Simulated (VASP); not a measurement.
The system is GaBAs2.

```xyz
4
Lattice="0.0000 2.6318 -2.6318 -2.6318 2.6318 0.0000 2.6318 5.2636 2.6318" Properties=species:S:1:pos:R:3 pbc="T T T"
Ga    0.0000    0.0000    0.0000
B     0.0000    5.2636    0.0000
As   -1.3159    3.9477   -1.3159
As    1.3159    3.9477    1.3159
```

The cell comes from a database or a generator and needn't be the stable form of this composition.

```yaml
Program: VASP 6.6.1
Task: relaxation of cell and atoms
Functional: PBEsol
Potentials_or_basis: VASP PAW PBE potentials, release 64 (Ga_d, B, As)
Cutoff: 600 eV
k_mesh: 3 × 3 × 3
Occupations: gaussian, width 0.02 eV
Spin: no spin polarisation
```

At the start: pressure 2.4 GPa; volume 18.23 Å³/atom.

Q: Where does the relaxation end?

A: Over 13 steps the energy falls by 142.6 meV/atom and the volume is 18.21 Å³/atom (-0.1 %); space group R3m (No. 160, to 0.05 Å).

The path:
```tsv
step	energy change (eV)	largest force (eV/Å)	pressure (GPa)	volume (Å³)
1	0.0000	3.0478	2.43	72.91
2	-0.5100	0.8331	-3.28	75.85
3	-0.5180	0.4184	-3.72	76.32
4	-0.5439	0.6247	1.79	71.82
5	-0.5610	0.1667	-0.52	73.47
6	-0.5677	0.1777	0.13	72.76
7	-0.5677	0.1819	0.17	72.78
8	-0.5700	0.0471	0.14	72.75
9	-0.5701	0.0336	0.13	72.75
10	-0.5702	0.0101	-0.06	72.90
11	-0.5702	0.0140	-0.03	72.88
12	-0.5702	0.0130	-0.04	72.88
13	-0.5702	0.0048	0.00	72.85
```

Final structure:
```xyz
4
Lattice="0.0000 2.6415 -2.6415 -2.6415 2.6415 0.0000 2.5998 5.2413 2.5998" Properties=species:S:1:pos:R:3 pbc="T T T"
Ga    2.5995    5.2410    2.5995
B    -0.0348    5.2482   -0.0348
As   -1.2157    4.0674   -1.2157
As    1.1986    3.8402    1.1986
```

Caveat: the k mesh is coarse (spacing up to 0.66 Å⁻¹), so the values aren't converged; the PAW data sets were made with another functional, which shifts forces and pressure a little.

Run time: the PBEsol cell relaxation behind this (4 atoms in its input) took 1.9 min of wall time on one MPI rank of Intel Xeon Platinum 8488C (Sapphire Rapids). Command: `mpirun -np 1 vasp_std > vasp.out`. The host was shared with other jobs, which can slow a run.
